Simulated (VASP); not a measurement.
Write the native input for VASP 6.6.1 that does the following.

* Task: relaxation of the atoms
* Functional: PBE
* Dispersion: D3(BJ)
* Potentials or basis: VASP PAW PBE potentials, release 64 (Ni, Al)
* Cutoff: 520 eV
* k mesh: 8 × 6 × 1
* Occupations: methfessel-paxton, width 0.1 eV
* Spin: no spin polarisation
* Dipole correction: yes
* Further INCAR settings: ALGO = Fast; EDIFF = 1e-06; IBRION = 2; EDIFFG = -0.02; NSW = 90

The structure of AlNi lies in POSCAR:

```
AlNi
1.0
    4.0165078900      0.0000000000      0.0000000000
    0.0000000000      5.6802000000      0.0000000000
    0.0000000000      0.0000000000     30.5659496500
Ni Al
8 8
Direct
    0.0000000000      0.7500000000      0.3998114100
    0.0000000000      0.2500000000      0.3998114100
    0.5000000000      0.7500000000      0.4666016300
    0.5000000000      0.2500000000      0.4666016300
    0.0000000000      0.7500000000      0.5333951100
    0.0000000000      0.2500000000      0.5333951100
    0.5000000000      0.7500000000      0.6001885900
    0.5000000000      0.2500000000      0.6001885900
    0.5000000000      0.5000000000      0.3998114100
    0.5000000000      0.0000000000      0.3998114100
    0.0000000000      0.5000000000      0.4666016300
    0.0000000000      0.0000000000      0.4666016300
    0.5000000000      0.5000000000      0.5333951100
    0.5000000000      0.0000000000      0.5333951100
    0.0000000000      0.5000000000      0.6001885900
    0.0000000000      0.0000000000      0.6001885900
```

The cell was built by a generator and needn't be a form met in nature.

The input as run:

INCAR

```
PREC = Accurate ; ENCUT = 520
EDIFF = 1E-6 ; ISMEAR = 1
SIGMA = 0.1 ; LREAL = F
LASPH = T ; NELM = 120
ALGO = Fast ; ISIF = 2
LWAVE = F ; LCHARG = F
LDIPOL = T ; IDIPOL = 3
DIPOL = 0.5 0.5 0.500 ; GGA = PE
IVDW = 12 ; IBRION = 2
NSW = 90 ; EDIFFG = -0.02
KPAR = 4
```

KPOINTS

```
regular mesh
0
Gamma
  8 6 1
```

Potentials or basis: VASP PAW PBE potentials, release 64 (Ni, Al).

Launch:

```bash
$ cat potpaw_PBE.64/Ni/POTCAR potpaw_PBE.64/Al/POTCAR > POTCAR
$ mpirun -np 4 vasp_std > vasp.out
```

It gave:

```
Energy gained by relaxing    : 15.3 meV/atom
Ionic steps                  : 10
Largest force after relaxing : 0.014 eV/Å
Band gap on the k mesh       : none (metal or under the smearing width)
Dispersion energy per atom   : -0.332 eV
```

Run time: 24 min on 4 MPI ranks on AMD EPYC 9R45 (Zen 5), with other jobs on the host, peak memory 1.1 GiB a rank.
